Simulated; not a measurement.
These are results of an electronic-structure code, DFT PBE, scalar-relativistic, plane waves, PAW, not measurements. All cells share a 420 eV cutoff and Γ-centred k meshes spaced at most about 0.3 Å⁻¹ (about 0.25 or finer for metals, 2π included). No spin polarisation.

Temperature and zero-point effects are left out.

Question: Order these relaxed structures of Nb4Al2F by energy, lowest first, with the energy over the lowest of them.
1. Space group P-3m1 (No. 164), trigonal, a = 2.882 Å, c = 15.903 Å. Around Al lie 6 Nb at 2.84–2.93 Å and 6 Al at 2.88 Å; Nb on its first site has 3 F at 2.55 Å, 3 Al at 2.84 Å and 6 Nb at 2.88 Å; around Nb on its second site lie 6 Nb at 2.88 Å, 3 Al at 2.93 Å and 3 Nb at 3.09 Å; F is surrounded by 6 Nb at 2.55 Å and 6 F at 2.88 Å.
2. Space group Fmmm (No. 69), orthorhombic, a = 3.595 Å, b = 4.244 Å, c = 30.604 Å. Around Al lie 4 Al at 2.78 Å, 4 Nb at 2.80–2.83 Å and 4 Nb at 3.02–3.04 Å; Nb on its first site has 1 F at 2.09 Å, 4 Nb at 2.78 Å, 2 Al at 2.80 Å, 2 Al at 3.02 Å, 4 F at 3.48 Å and 2 Nb at 3.60 Å; around Nb on its second site lie 4 Nb at 2.78 Å, 2 Al at 2.83 Å, 2 Nb at 3.04 Å, 2 Al at 3.04 Å, 2 Nb at 3.25 Å and 2 Nb at 3.60 Å; F has 2 Nb at 2.09 Å.
3. Space group P-3m1 (No. 164), trigonal, a = 2.897 Å, c = 15.680 Å. Around Al lie 6 Nb at 2.83–2.88 Å and 6 Al at 2.90 Å; Nb on its first site has 3 F at 2.55 Å, 3 Al at 2.83 Å and 6 Nb at 2.90 Å; around Nb on its second site lie 3 Al at 2.88 Å, 6 Nb at 2.90 Å and 3 Nb at 3.08 Å; around F lie 6 Nb at 2.55 Å and 6 F at 2.90 Å.
4. Space group C222 (No. 21), orthorhombic, a = 4.637 Å, b = 13.690 Å, c = 3.719 Å. Al has 4 Nb at 2.71–2.74 Å, 2 Nb at 2.92 Å, 4 Al at 2.94–3.00 Å and 2 Nb at 3.19 Å; Nb is surrounded by 1 F at 2.15 Å, 2 Nb at 2.64–2.77 Å, 2 Al at 2.71–2.74 Å, 1 Al at 2.92 Å, 1 Al at 3.19 Å, 5 Nb at 3.20–3.48 Å and 1 F at 3.45 Å; F has 4 Nb at 2.15 Å.
5. Space group P2/m (No. 10), monoclinic, a = 4.580 Å, b = 3.570 Å, c = 7.365 Å, β = 105.2°. Al on its first site has 4 Nb at 2.67 Å, 4 Al at 2.90 Å and 2 Nb at 3.01 Å; around Al on its second site lie 8 Nb at 2.84–3.08 Å, 4 Al at 2.90 Å, 2 Al at 3.57 Å and 2 F at 3.68 Å; around Nb on its first site lie 2 F at 2.54 Å, 2 Nb at 2.68 Å, 3 Al at 2.84–3.01 Å, 2 Nb at 3.15 Å, 1 Al at 3.35 Å and 6 Nb at 3.43–3.62 Å; F has 2 Nb at 2.09 Å, 4 Nb at 2.54 Å, 2 Nb at 3.56 Å, 2 F at 3.57 Å and 2 Al at 3.68 Å; 1 more site not described.

Answer: 2 (0 meV/atom), 3 (145 meV/atom), 4 (208 meV/atom), 1 (225 meV/atom), 5 (236 meV/atom). Counting Al or Nb atoms around F (for each partner element, those within 1.25 times its shortest distance or 1.15 times the sum of covalent radii, where it is the nearest in units of that sum or under 1.3; a plus sign parts groups by distance over the sum of covalent radii): cell 2 has F 2; cell 3 has F 6; cell 4 has F 4; cell 1 has F 6; cell 5 has F 2+4. Origin: cell 1, cell 3 and cell 5, invented; cell 2 and cell 4, each invented, then shaken at random and relaxed again.

The k mesh leaves some 4 meV/atom of noise in the energy of each metallic cell. A magnetic state wasn't ruled out in cells without spin, among them Fmmm, P-3m1 at 16.3 Å³/atom, C222, P2/m. Cells relaxed within their symmetry can be saddle points. Some structure types and database cells were kept out of the candidates from the start, so a known form may be missing.
